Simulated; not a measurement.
**La started on a Ga site and Ga started on a La site in perovskite LaGaO3, 40 atoms, charge 0**

How does the host give way around this defect, and what happens to the levels at the gap? The levels of theory are PBEsol, HSE06 and r²SCAN.

All numbers are computed with an electronic-structure code (PAW, plane waves).

### Step 1. The starting cell

40 atoms (8 Ga, 8 La, 24 O); a = 7.729 Å, b = 7.729 Å, c = 7.729 Å, α = 90.00°, β = 90.00°, γ = 90.00°. All atoms were shaken off their sites by about 0.02 Å along each axis. Defect site 1: (0.250, 0.250, 0.250). Defect site 2: (0.000, 0.000, 0.000).

Plan of the steps: (2) PBEsol relaxation at the single k point (¼, ¼, ¼), on 8 threads of Intel Xeon Platinum 8259CL at 2.50GHz; (3) HSE06 single point at the single k point (¼, ¼, ¼), on 8 threads of Intel Xeon Platinum 8259CL at 2.50GHz; (4) r²SCAN single point at the single k point (¼, ¼, ¼), on 8 threads of Intel Xeon Platinum 8259CL at 2.50GHz.

### Step 2. Relaxing the atoms with PBEsol

File in.yaml:

```yaml
crystal:
  lattice:
    - [7.729308, 0.000000, 0.000000]
    - [0.000000, 7.729308, 0.000000]
    - [0.000000, 0.000000, 7.729308]
  atoms:
    - { symbol: Ga, position: [0.002366, 0.998448, 0.999971] }
    - { symbol: Ga, position: [0.252879, 0.255512, 0.748230] }
    - { symbol: Ga, position: [0.256008, 0.753619, 0.249275] }
    - { symbol: Ga, position: [0.254171, 0.750210, 0.747988] }
    - { symbol: Ga, position: [0.746529, 0.249126, 0.245790] }
    - { symbol: Ga, position: [0.747326, 0.248115, 0.749171] }
    - { symbol: Ga, position: [0.751367, 0.748335, 0.252586] }
    - { symbol: Ga, position: [0.750257, 0.748751, 0.750929] }
    - { symbol: La, position: [0.002538, 0.997853, 0.496395] }
    - { symbol: La, position: [0.996987, 0.502398, 0.001603] }
    - { symbol: La, position: [0.001880, 0.498985, 0.498112] }
    - { symbol: La, position: [0.502323, 0.003199, 0.000008] }
    - { symbol: La, position: [0.506441, 0.001491, 0.496935] }
    - { symbol: La, position: [0.499928, 0.503430, 0.004936] }
    - { symbol: La, position: [0.497552, 0.498805, 0.500671] }
    - { symbol: La, position: [0.252309, 0.248385, 0.244817] }
    - { symbol: O, position: [0.247778, 0.250168, 0.002459] }
    - { symbol: O, position: [0.247827, 0.250362, 0.499694] }
    - { symbol: O, position: [0.248350, 0.750814, 0.001216] }
    - { symbol: O, position: [0.252042, 0.750249, 0.504929] }
    - { symbol: O, position: [0.756726, 0.253977, 0.002420] }
    - { symbol: O, position: [0.748294, 0.250329, 0.505486] }
    - { symbol: O, position: [0.748983, 0.754151, 0.998308] }
    - { symbol: O, position: [0.748396, 0.745686, 0.496122] }
    - { symbol: O, position: [0.003545, 0.252787, 0.249099] }
    - { symbol: O, position: [0.000898, 0.250430, 0.752517] }
    - { symbol: O, position: [0.001475, 0.750966, 0.249468] }
    - { symbol: O, position: [0.998501, 0.754029, 0.749815] }
    - { symbol: O, position: [0.499777, 0.260074, 0.248289] }
    - { symbol: O, position: [0.505888, 0.248648, 0.749763] }
    - { symbol: O, position: [0.501979, 0.751225, 0.245974] }
    - { symbol: O, position: [0.495866, 0.750563, 0.751531] }
    - { symbol: O, position: [0.250422, 0.997808, 0.250425] }
    - { symbol: O, position: [0.247158, 0.000987, 0.747466] }
    - { symbol: O, position: [0.250302, 0.500987, 0.248446] }
    - { symbol: O, position: [0.250441, 0.499275, 0.745950] }
    - { symbol: O, position: [0.755754, 0.995508, 0.250557] }
    - { symbol: O, position: [0.751245, 0.999177, 0.751604] }
    - { symbol: O, position: [0.749563, 0.497928, 0.247133] }
    - { symbol: O, position: [0.746196, 0.499470, 0.748315] }
  symmetry: { detect: false }
kpoints:
  mp_grid: { grid: [1, 1, 1], shift: [0.25, 0.25, 0.25] }
hamiltonian:
  xc: pbesol
scf:
  occupations: { method: fermi_dirac, width: 0.01 }
relax:
  f_tol: 0.03
  max_steps: 80
  escape_saddle: false
  adjacent_minimum: "off"
output:
  forces: true
  eigenvalues: true
  populations: true
  write_density: true
  write_potential: true
  elf: true
  volumetric_format: npy
```

Command:

```
dft run in.yaml --threads 8 --pin off --max-ram 13300MiB --runs-dir r --events-out ev --progress --plain
```

Standard output:

```text
La: projections on atomic orbitals take those of the free atom [Kr 4d10] 4f0 5s2 5p6 5d1 6s2, of charge +0.00 (hamiltonian.pseudopotentials.projection_atoms); the dataset's partial waves leave at most 1.9e-5 of an orbital's norm unspanned inside its sphere
Pseudopotentials: kind: paw
Functional definition: PBEsol
  exchange = pbesol_x
  correlation = pbesol_c
Crystal: 40 atoms, lattice volume = 461.766 Å³
Basis set: ecut = 420 eV, 9045 PW (Γ), exchange–correlation on 108×108×108 points (8 copies of the dense FFT grid, shifted against one another)
Bands: 208, of which v1, the nominal top of the filled ones, is band 168 counted from 1 (167 counted from 0)
Symmetry: 1 space group operations
k-points: 1
Non-local potential: Ga, projectors of the file, l = 0: 2, l = 1: 2, l = 2: 3, l = 3: 1
Non-local potential: La, projectors of the file, l = 0: 3, l = 1: 2, l = 2: 2, l = 3: 3
Non-local potential: O, projectors of the file, l = 0: 2, l = 1: 2, l = 2: 1
PAW form: soft (Blöchl's): semilocal exchange-correlation on the pseudo side does not see the compensation charge
PAW frozen core: Ga, regenerated for the run's functional, and the local potential with it (the file was generated under x = pbe(κ = 0.804, μ = 0.2195149727645171), c = pbe(β = 0.06672455060314922))
PAW frozen core: La, regenerated for the run's functional, and the local potential with it (the file was generated under x = pbe(κ = 0.804, μ = 0.2195149727645171), c = pbe(β = 0.06672455060314922))
PAW frozen core: O, regenerated for the run's functional, and the local potential with it (the file was generated under x = pbe(κ = 0.804, μ = 0.2195149727645171), c = pbe(β = 0.06672455060314922))
PAW one-centre angular grid: Ga, 590 points (default); XC on 64 Gauss nodes
PAW one-centre angular grid: La, 590 points (default); XC on 64 Gauss nodes
PAW one-centre angular grid: O, 110 points (default); XC on 64 Gauss nodes
Initial density: superposition of atomic densities (neutral atoms: chi_scale 0, normalization atom), corrected by the library's trained network
Initial wavefunctions: pseudopotential atomic-orbital guess
Functional: x = pbesol(κ = 0.804, μ = 0.12345679012345678), c = pbesol(β = 0.046)
SCF iter   1: F=—  HF=-92727.112217 eV  |F-HF|=—  |Δ(HF+E_count)|=         —  Δρ=2.95e-2  dr2=5.87e0  ethr=1.77e-3  ⟨swp⟩=5.0  Hψ=778  notcnv=0
preconditioner: auto → Resta (q_TF=auto, 2.587 Å⁻¹)  ε∞=6.9  [insulator: Δε(μ)=0.110 eV  Ē_g=12.737 eV  σ=0.010 eV  W_gap=0.99  n_scr=146 (ndim 8)  ℏωp=31.0 eV  f_vac=0.000  D(μ)=1.65/eV (n_scr^D=0)  ε∞_Penn≈6.9]
SCF iter   2: F=—  HF=-92726.385792 eV  |F-HF|=—  |Δ(HF+E_count)|=   7.26e-1  Δρ=1.92e-2  dr2=1.47e0  ethr=1.75e-3  ⟨swp⟩=2.0  Hψ=316  notcnv=0  defer=21
SCF iter   3: F=—  HF=-92726.229821 eV  |F-HF|=—  |Δ(HF+E_count)|=   1.56e-1  Δρ=1.06e-2  dr2=9.57e-1  ethr=4.37e-4  ⟨swp⟩=2.0  Hψ=195  notcnv=0  defer=28
SCF iter   4: F=—  HF=-92726.185029 eV  |F-HF|=—  |Δ(HF+E_count)|=   4.48e-2  Δρ=8.15e-3  dr2=2.77e-1  ethr=2.85e-4  ⟨swp⟩=2.0  Hψ=194  notcnv=0  defer=28
SCF iter   5: F=—  HF=-92726.168803 eV  |F-HF|=—  |Δ(HF+E_count)|=   1.62e-2  Δρ=4.61e-3  dr2=9.45e-2  ethr=8.25e-5  ⟨swp⟩=2.0  Hψ=241  notcnv=0  defer=28
SCF iter   6: F=—  HF=-92726.161047 eV  |F-HF|=—  |Δ(HF+E_count)|=   7.76e-3  Δρ=5.62e-3  dr2=1.59e-1  ethr=2.81e-5  ⟨swp⟩=2.0  Hψ=347  notcnv=0  defer=28
SCF iter   7: F=—  HF=-92726.154673 eV  |F-HF|=—  |Δ(HF+E_count)|=   6.37e-3  Δρ=2.44e-3  dr2=3.78e-2  ethr=2.81e-5  ⟨swp⟩=2.0  Hψ=182  notcnv=0  defer=28
SCF iter   8: F=—  HF=-92726.153284 eV  |F-HF|=—  |Δ(HF+E_count)|=   1.39e-3  Δρ=2.32e-3  dr2=3.18e-2  ethr=1.12e-5  ⟨swp⟩=3.0  Hψ=351  notcnv=0  defer=28
SCF iter   9: F=—  HF=-92726.153517 eV  |F-HF|=—  |Δ(HF+E_count)|=   2.33e-4  Δρ=2.66e-3  dr2=3.14e-2  ethr=9.47e-6  ⟨swp⟩=1.0  Hψ=180  notcnv=0  defer=28
SCF iter  10: F=—  HF=-92726.153365 eV  |F-HF|=—  |Δ(HF+E_count)|=   1.52e-4  Δρ=2.52e-3  dr2=3.15e-2  ethr=9.34e-6  ⟨swp⟩=1.0  Hψ=180  notcnv=0  defer=28
SCF iter  11: F=—  HF=-92726.152562 eV  |F-HF|=—  |Δ(HF+E_count)|=   8.03e-4  Δρ=1.10e-3  dr2=7.37e-3  ethr=9.34e-6  ⟨swp⟩=1.0  Hψ=180  notcnv=0  defer=28
SCF iter  12: F=—  HF=-92726.153298 eV  |F-HF|=—  |Δ(HF+E_count)|=   7.36e-4  Δρ=1.78e-4  dr2=1.96e-4  ethr=2.19e-6  ⟨swp⟩=2.0  Hψ=209  notcnv=0  defer=28
SCF iter  13: F=—  HF=-92726.153290 eV  |F-HF|=—  |Δ(HF+E_count)|=   8.23e-6  Δρ=1.04e-4  dr2=6.37e-5  ethr=5.84e-8  ⟨swp⟩=2.0  Hψ=196  notcnv=0  defer=28
SCF iter  14: F=-92726.153283 eV  HF=-92726.153288 eV  |F-HF|=5.17e-6  |Δ(HF+E_count)|=   1.78e-6  Δρ=3.41e-5  dr2=6.61e-6  ethr=6.70e-9  ⟨swp⟩=21.0  Hψ=1916  notcnv=0
SCF 1 converged in 14 iterations: F = -92726.153283 eV  dr2 = 6.61e-6
relax step   1: F+E_penalty+E_count = -92726.15328309 eV  Δ(F+E_penalty+E_count) = +0.000e0 eV  max|allowed force component| = 8.059e0 eV/Å  Δτ_max = 0.0000 Å  (14 SCF iters, dr2 threshold 2.25e-5 eV, accepted)
[... from here on, the SCF cycles and remarks between the steps are left out ...]
relax step   2: F+E_penalty+E_count = -92730.53873898 eV  Δ(F+E_penalty+E_count) = -4.385e0 eV  max|allowed force component| = 3.064e0 eV/Å  Δτ_max = 0.1952 Å  (13 SCF iters, dr2 threshold 1.00e-4 eV, accepted)
relax step   3: F+E_penalty+E_count = -92731.94144085 eV  Δ(F+E_penalty+E_count) = -1.403e0 eV  max|allowed force component| = 1.010e0 eV/Å  Δτ_max = 0.2000 Å  (13 SCF iters, dr2 threshold 1.00e-4 eV, accepted)
relax step   4: F+E_penalty+E_count = -92732.74433992 eV  Δ(F+E_penalty+E_count) = -8.029e-1 eV  max|allowed force component| = 1.939e0 eV/Å  Δτ_max = 0.2000 Å  (12 SCF iters, dr2 threshold 1.00e-4 eV, accepted)
relax step   5: F+E_penalty+E_count = -92733.57951929 eV  Δ(F+E_penalty+E_count) = -8.352e-1 eV  max|allowed force component| = 1.508e0 eV/Å  Δτ_max = 0.1951 Å  (11 SCF iters, dr2 threshold 1.00e-4 eV, accepted)
relax step   6: F+E_penalty+E_count = -92734.39023415 eV  Δ(F+E_penalty+E_count) = -8.107e-1 eV  max|allowed force component| = 1.217e0 eV/Å  Δτ_max = 0.1954 Å  (10 SCF iters, dr2 threshold 1.00e-4 eV, accepted)
relax step   7: F+E_penalty+E_count = -92735.10047313 eV  Δ(F+E_penalty+E_count) = -7.102e-1 eV  max|allowed force component| = 6.471e-1 eV/Å  Δτ_max = 0.1951 Å  (12 SCF iters, dr2 threshold 1.00e-4 eV, accepted)
relax step   8: F+E_penalty+E_count = -92735.54739349 eV  Δ(F+E_penalty+E_count) = -4.469e-1 eV  max|allowed force component| = 8.571e-1 eV/Å  Δτ_max = 0.1945 Å  (10 SCF iters, dr2 threshold 1.00e-4 eV, accepted)
relax step   9: F+E_penalty+E_count = -92735.99812646 eV  Δ(F+E_penalty+E_count) = -4.507e-1 eV  max|allowed force component| = 4.824e-1 eV/Å  Δτ_max = 0.2000 Å  (13 SCF iters, dr2 threshold 1.00e-4 eV, accepted)
relax step  10: F+E_penalty+E_count = -92736.55368804 eV  Δ(F+E_penalty+E_count) = -5.556e-1 eV  max|allowed force component| = 8.504e-1 eV/Å  Δτ_max = 0.1977 Å  (15 SCF iters, dr2 threshold 7.37e-5 eV, accepted)
relax step  11: F+E_penalty+E_count = -92737.54685868 eV  Δ(F+E_penalty+E_count) = -9.932e-1 eV  max|allowed force component| = 9.962e-1 eV/Å  Δτ_max = 0.1950 Å  (9 SCF iters, dr2 threshold 1.00e-4 eV, accepted)
relax step  12: F+E_penalty+E_count = -92738.53873133 eV  Δ(F+E_penalty+E_count) = -9.919e-1 eV  max|allowed force component| = 1.616e0 eV/Å  Δτ_max = 0.1921 Å  (7 SCF iters, dr2 threshold 1.00e-4 eV, accepted)
relax step  13: F+E_penalty+E_count = -92739.21809223 eV  Δ(F+E_penalty+E_count) = -6.794e-1 eV  max|allowed force component| = 1.091e0 eV/Å  Δτ_max = 0.1931 Å  (7 SCF iters, dr2 threshold 1.00e-4 eV, accepted)
relax step  14: F+E_penalty+E_count = -92739.87182629 eV  Δ(F+E_penalty+E_count) = -6.537e-1 eV  max|allowed force component| = 7.876e-1 eV/Å  Δτ_max = 0.2000 Å  (7 SCF iters, dr2 threshold 1.00e-4 eV, accepted)
relax step  15: F+E_penalty+E_count = -92740.30039285 eV  Δ(F+E_penalty+E_count) = -4.286e-1 eV  max|allowed force component| = 2.274e-1 eV/Å  Δτ_max = 0.2000 Å  (6 SCF iters, dr2 threshold 1.00e-4 eV, accepted)
relax step  16: F+E_penalty+E_count = -92740.40814175 eV  Δ(F+E_penalty+E_count) = -1.077e-1 eV  max|allowed force component| = 2.986e-1 eV/Å  Δτ_max = 0.2000 Å  (8 SCF iters, dr2 threshold 4.31e-6 eV, accepted)
relax step  17: F+E_penalty+E_count = -92740.33687036 eV  Δ(F+E_penalty+E_count) = +7.127e-2 eV  max|allowed force component| = 6.302e-1 eV/Å  Δτ_max = 0.1980 Å  (7 SCF iters, dr2 threshold 7.44e-6 eV, rejected (line search))
relax step  18: F+E_penalty+E_count = -92740.46198467 eV  Δ(F+E_penalty+E_count) = -5.384e-2 eV  max|allowed force component| = 1.395e-1 eV/Å  Δτ_max = 0.0990 Å  (9 SCF iters, accepted)
relax step  19: F+E_penalty+E_count = -92740.49165400 eV  Δ(F+E_penalty+E_count) = -2.967e-2 eV  max|allowed force component| = 2.582e-1 eV/Å  Δτ_max = 0.0979 Å  (7 SCF iters, dr2 threshold 4.25e-6 eV, accepted)
relax step  20: F+E_penalty+E_count = -92740.52678449 eV  Δ(F+E_penalty+E_count) = -3.513e-2 eV  max|allowed force component| = 1.028e-1 eV/Å  Δτ_max = 0.1500 Å  (6 SCF iters, dr2 threshold 1.46e-5 eV, accepted)
relax step  21: F+E_penalty+E_count = -92740.53348384 eV  Δ(F+E_penalty+E_count) = -6.699e-3 eV  max|allowed force component| = 4.210e-2 eV/Å  Δτ_max = 0.0589 Å  (6 SCF iters, dr2 threshold 1.67e-6 eV, accepted)
relax step  22: F+E_penalty+E_count = -92740.53400150 eV  Δ(F+E_penalty+E_count) = -5.177e-4 eV  max|allowed force component| = 8.720e-3 eV/Å  Δτ_max = 0.0076 Å  (7 SCF iters, accepted)
SCF converged after 7 iterations
Free energy (F): -92740.534002 eV
Harris-Foulkes:  -92740.534002 eV  (|F-HF|=1.66e-9)
Internal energy: -92740.534002 eV  (E = F + TS)
E sigma→0 (E₀):  -92740.534002 eV
Fermi energy:    13.299024 eV
--- Per-component energies (eV) ---
  E_band       = 565.121273
  E_kinetic    = 6741.473572
  E_local      = -23923.203344  (includes V_loc(G=0)·N_el)
  E_nonlocal   = 5423.551448
  E_hartree    = 10525.587721
  E_xc         = -3426.085305
  E_vxc        = -3920.546964  (∫ρ·V_xc dr)
  E_paw        = -61968.365052  (= ΣΔE_a)
  E_vpaw       = -4807.384225  (= ΣTr[D̂ρ^β])
  E_aug_tail   = 0.057758  (compensation charges beyond the density's cutoff)
  E_ewald      = -26122.657608
  E_core_change = 9.106808  (= ΣΔE_core)
  E_smearing   = -0.000000  (= −TS)
  E_closure    = -0.000000  (closes the sum)
  Σ components = -92740.534002   (vs F -92740.534002, Δ=0.00e0)
--- Forces (eV/Å), atoms counted from 1 ---
  atom   1  Ga     0.00765076     0.00765659     0.00372159
  atom   2  Ga    -0.00263017    -0.00077660     0.00085928
[... 2 atoms left out ...]
  atom   5  Ga     0.00261090     0.00016720    -0.00817198
  atom   6  Ga     0.00525528     0.00046084     0.00646169
  atom   7  Ga     0.00871873     0.00030938     0.00016759
  atom   8  Ga     0.00276547    -0.00506410    -0.00468760
  atom   9  La    -0.00141897    -0.00034520    -0.00170980
[... 2 atoms left out ...]
  atom  12  La    -0.00325621     0.00502454     0.00470117
[... 3 atoms left out ...]
  atom  16  La     0.00273124    -0.00268960    -0.00019568
  atom  17  O     -0.00106764     0.00140936     0.00272536
[... 3 atoms left out ...]
  atom  21  O     -0.00681115     0.00034470    -0.00112165
[... 3 atoms left out ...]
  atom  25  O      0.00432543     0.00086189     0.00200804
  atom  26  O      0.00332831     0.00051822     0.00144988
[... 6 atoms left out ...]
  atom  33  O      0.00573352     0.00009712     0.00062139
[... 1 atom left out ...]
  atom  35  O      0.00618187    -0.00048689     0.00022660
[... 1 atom left out ...]
  atom  37  O     -0.00022489     0.00064862     0.00060621
[... 3 atoms left out ...]
  max |Σ_I F_I| component: 5.56e-5 eV/Å
--- Band table (eV) ---
  k-point 0: bands = [... 156 lower levels ..., "10.7475", "10.7783", "10.8392", "10.8667", "10.9395", "10.9816", "11.0527", "11.1142", "11.1660", "11.2319", "11.3665", "11.5373", "15.0607", "16.1262", "16.1797", "16.2818", "16.3488", "16.4071", "16.4345", "16.4847", "16.5183", "16.5353", "16.5540", "16.5763", ... 28 higher levels ...]
--- Relaxed structure (22 steps of the walk, 21 accepted, 0 SCFs on fresh bases) ---
  F+E_penalty+E_count = -92740.53400150 eV   max|allowed force component| = 8.720e-3 eV/Å
  atoms:
    - { symbol: Ga, position: [-0.07732600957161576, 0.9460497266645104, 0.9934474528051295] }
    - { symbol: Ga, position: [0.24058284678847877, 0.25082057702522853, 0.7454011323498644] }
[... 6 atoms left out ...]
    - { symbol: La, position: [-0.023212385783338625, 0.9867810253272327, 0.5168800967007525] }
[... 6 atoms left out ...]
    - { symbol: La, position: [0.2120169062105125, 0.2084761234545208, 0.207922357890677] }
    - { symbol: O, position: [0.23990067224917566, 0.3454449444907656, -0.03618052368379495] }
[... 3 atoms left out ...]
    - { symbol: O, position: [0.8357238155995524, 0.17029783451507122, 0.008045507608530844] }
[... 3 atoms left out ...]
    - { symbol: O, position: [-0.034303846727337634, 0.22755121145806928, 0.34080120623642474] }
    - { symbol: O, position: [-0.003753827277980353, 0.23665578542578783, 0.7014337894815211] }
[... 6 atoms left out ...]
    - { symbol: O, position: [0.3578199229834329, 0.9675439624037062, 0.2351954149932117] }
[... 3 atoms left out ...]
    - { symbol: O, position: [0.7144689770728303, 0.9882754514769359, 0.29740594546164717] }
[... 3 atoms left out; the next input holds them all, rounded ...]
--- Löwdin populations: 40 sites ---
  site symbol       q [e]
     0     Ga     12.0731
     1     Ga     12.1302
[... 6 atoms left out ...]
     8     La     10.0396
[... 6 atoms left out ...]
    15     La     10.2899
    16      O      6.4612
[... 3 atoms left out ...]
    20      O      6.6079
[... 3 atoms left out ...]
    24      O      6.4384
    25      O      6.5758
[... 6 atoms left out ...]
    32      O      6.4581
[... 3 atoms left out ...]
    36      O      6.5877
[... 3 atoms left out ...]
  spilling = 0.002951 (of n_electrons = 336.000000)
```

Wall time 92 s (8 threads of Intel Xeon Platinum 8259CL at 2.50GHz, shared host); peak memory 1.1 GiB.

Step by step:

| accepted step | energy change (eV) | largest force component (eV/Å) | SCF cycles |
| --- | --- | --- | --- |
| 1 | 0.000 | 8.059 | 14 |
| 2 | -4.385 | 3.064 | 13 |
| 3 | -5.788 | 1.010 | 13 |
| 4 | -6.591 | 1.939 | 12 |
| 5 | -7.426 | 1.508 | 11 |
| 6 | -8.237 | 1.217 | 10 |
| 7 | -8.947 | 0.647 | 12 |
| 8 | -9.394 | 0.857 | 10 |
| 9 | -9.845 | 0.482 | 13 |
| 10 | -10.400 | 0.850 | 15 |
| 11 | -11.394 | 0.996 | 9 |
| 12 | -12.385 | 1.616 | 7 |
| 13 | -13.065 | 1.091 | 7 |
| 14 | -13.719 | 0.788 | 7 |
| 15 | -14.147 | 0.227 | 6 |
| 16 | -14.255 | 0.299 | 8 |
| 17 | -14.309 | 0.140 | 9 |
| 18 | -14.338 | 0.258 | 7 |
| 19 | -14.374 | 0.103 | 6 |
| 20 | -14.380 | 0.042 | 6 |
| 21 | -14.381 | 0.009 | 7 |

Largest shifts, less the median shift:

| atom | shift (Å) | dx | dy | dz |
| --- | --- | --- | --- | --- |
| O33 | 0.882 | 0.850 | -0.200 | -0.124 |
| O21 | 0.879 | 0.630 | -0.612 | 0.037 |
| O27 | 0.848 | 0.113 | 0.713 | -0.444 |
| O17 | 0.830 | -0.041 | 0.771 | -0.305 |
| O25 | 0.770 | -0.273 | -0.161 | 0.702 |
| Ga1 | 0.705 | -0.596 | -0.371 | -0.057 |
| O31 | 0.599 | 0.050 | -0.544 | 0.245 |
| O28 | 0.594 | 0.011 | 0.417 | 0.423 |

Neighbours of the placed atom La16, before and after:

| atom | before (Å) | after (Å) | own shift (Å) |
| --- | --- | --- | --- |
| O25 | 1.923 | 2.168 | 0.791 |
| O17 | 1.874 | 2.174 | 0.797 |
| O33 | 1.937 | 2.187 | 0.870 |
| O18 | 1.970 | 2.388 | 0.389 |
| O29 | 1.915 | 2.427 | 0.499 |
| O35 | 1.953 | 2.439 | 0.494 |
| O27 | 4.306 | 3.245 | 0.813 |
| La12 | 3.302 | 3.287 | 0.163 |

Top filled level 11.537 eV, lowest empty level 15.061 eV: 3.52 eV apart at the single k point (¼, ¼, ¼).

Density in a lattice plane of the grid's cell (edges 7.73 and 7.73 Å, at 0.226 of the third edge), which holds Ga and La and O.

Ten even steps from ' ' (0.04 e/Å³) to '@' (42.79 e/Å³):
```
                                                
                                                
                                                
            ..          ....        ....        
..        ==##..                  ::%%==        
....      ..::                      ..        ..
..                                              
                                                
              ..                                
            ......                              
                                                
                                                
..                                          ....
..                                ..::        ..
                                  ==@@::        
                                    ..          
                                                
                                                
                                                
                                                
```
Columns run along the first of these edges and rows up along the second, over one cell in 24 and 20 even steps from the bottom left corner. Atoms in the plane (fractional): Ga at (0.74, 0.26), La at (0.21, 0.21), O at (0.29, 0.51), O at (0.97, 0.34), O at (1.00, 0.70).

ELF in the same plane.

Ten even steps from '0' (0.00) to '9' (0.88):
```
000256753001221003799984
000134431026886311246520
321112211169998622211111
985110011179778621001158
897210001169998410001388
378310011126875211001486
897212222101211111211489
984114788620002576521158
210048878951026999961001
100169737961027999961011
751048989951015899840268
984012567520001455312799
685145421000111112113873
883689984025764110002787
844853597149997310101389
226830288259888520011123
028985797159998522211100
004888873037886311368752
100122211002321003799996
200134542000000004888997
```
Columns run along the first of these edges and rows up along the second, over one cell in 24 and 20 even steps from the bottom left corner. Atoms in the plane (fractional): Ga at (0.74, 0.26), La at (0.21, 0.21), O at (0.29, 0.51), O at (0.97, 0.34), O at (1.00, 0.70).

Both are smooth fields of the valence electrons: close to the nuclei they are not physical.

Outside the cores ELF peaks at 0.86 beside O, off the lines to its neighbours, 0.7 Å from O; 0.85 in the shell around O, 0.6 Å from O; 0.82 on the O–Ga line, 0.7 Å from O.

[end of part 1 of 3]
